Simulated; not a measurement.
CuF in the zincblende structure, relaxed with r2SCAN. Space group F-43m (No. 216), cubic; a = 4.780 Å in the conventional setting, 13.65 Å³ an atom. Cu has 4 F at 2.07 Å; F has 4 Cu at 2.07 Å.

The axes x, y and z are those of this cell:
```yaml
crystal:
  lattice:
    - [0.00000, 2.38992, 2.38992]
    - [2.38992, 0.00000, 2.38992]
    - [2.38992, 2.38992, 0.00000]
  atoms:
    - { symbol: Cu, position: [0.00000, 0.00000, 0.00000] }
    - { symbol: F, position: [0.25000, 0.25000, 0.25000] }
```

Unstrained: With HSE06 the gap is 0.387 eV and direct, at Γ. Meshes: HSE06 6×6×6. Strains are changes of length per length. After each strain the atoms were relaxed again with r2SCAN within the symmetry that the strain leaves, so tilts or polar shifts that break it weren't tested; points keep the names that they have in the unstrained zone. These are computed values for a spin-unpolarised cell that may be hypothetical; none is a measurement.

**Question.** Apply uniaxial -0.87 % along z, other directions held. How far does the gap move, against the unstrained cell?

**Answer.** HSE06: the gap goes from 0.387 to 0.363 eV (-0.024 eV); with HSE06 the top three valence levels at Γ, degenerate before, become 1+2 from the top over 16 meV.

**Question.** Estimate what epitaxial -0.65 % in the xy plane, free normal strain +1.52 % does to the gap.

**Answer.** HSE06: the gap goes from 0.387 to 0.381 eV (-0.006 eV); with HSE06 the top three valence levels at Γ, degenerate before, become 2+1 from the top over 39 meV.

The meshes of the hybrids are coarse, so their gaps aren't converged to the digits shown.

The splittings at Γ are without spin-orbit coupling, which regroups them where it is of like size or larger.

Run times: 3 timed runs behind this (HSE06 single point; inputs of 2 atoms) took 22 s to 2.8 min of wall time each, on 2 to 4 threads (processor not recorded). Launch command of the longest: `dft run input.yaml --threads 2 --pin off --max-ram 2211MiB --backend cpu --events-out ev --progress --plain --runs-dir out`. The program was a development build.
